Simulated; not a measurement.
## Piezoelectric tensor of PtSeO

The calculation used an electronic-structure code, DFT PBE, scalar-relativistic, plane waves, PAW. Settings: 420 eV plane-wave cutoff, Γ-centred 12×12×8 mesh, fixed occupations. No spin polarisation.

Relaxed structure:
```xyz
3
Lattice="3.4819 0.0000 0.0000 -1.7409 3.0154 0.0000 0.0000 0.0000 4.5861" Properties=species:S:1:pos:R:3 pbc="T T T"
Pt    0.0000    2.0103    0.1093
Se    0.0000    0.0000    3.3751
O     1.7409    1.0051    1.1018
```

The cell was built by swapping an element in a database structure (itself possibly hypothetical) and relaxing; it need not be the stable form of this composition. The crystal is built of layers and no dispersion correction was added, so the binding between them is poorly described, and with it their spacing and whatever depends on it. Spin–orbit coupling is left out, which can shift energies with elements as heavy as these.

Problem. Give the relaxed-ion proper piezoelectric stress tensor e_iJ (C/m², Voigt columns xx yy zz yz xz xy).

Solution.
```
x    0.00  0.00  0.00  0.00  0.81  0.50
y    0.50 -0.50  0.00  0.81  0.00  0.00
z    0.96  0.96  1.48  0.00  0.00  0.00
```
Signs follow the orientation of the cell as given.

Problem. With the elastic constants (GPa, Voigt order)
```
188.6  59.7  23.6 -12.6   0.0   0.0
 59.7 188.6  23.6  12.6   0.0   0.0
 23.6  23.6  36.1   0.0   0.0   0.0
-12.6  12.6   0.0  20.1   0.0   0.0
  0.0   0.0   0.0   0.0  20.1 -12.6
  0.0   0.0   0.0   0.0 -12.6  64.5
```
find the strain coefficients d = e·C⁻¹ (pC/N).

Solution.
```
x    0.0  0.0  0.0  0.0 51.3 17.8
y    8.9 -8.9  0.0 51.3  0.0  0.0
z    0.0  0.0 41.1  0.0  0.0  0.0
```

Time and hardware: the PBE elastic-constant run behind this (3 atoms in its input) took 12 min (wall time) on one thread (processor not recorded). The program was a development build.
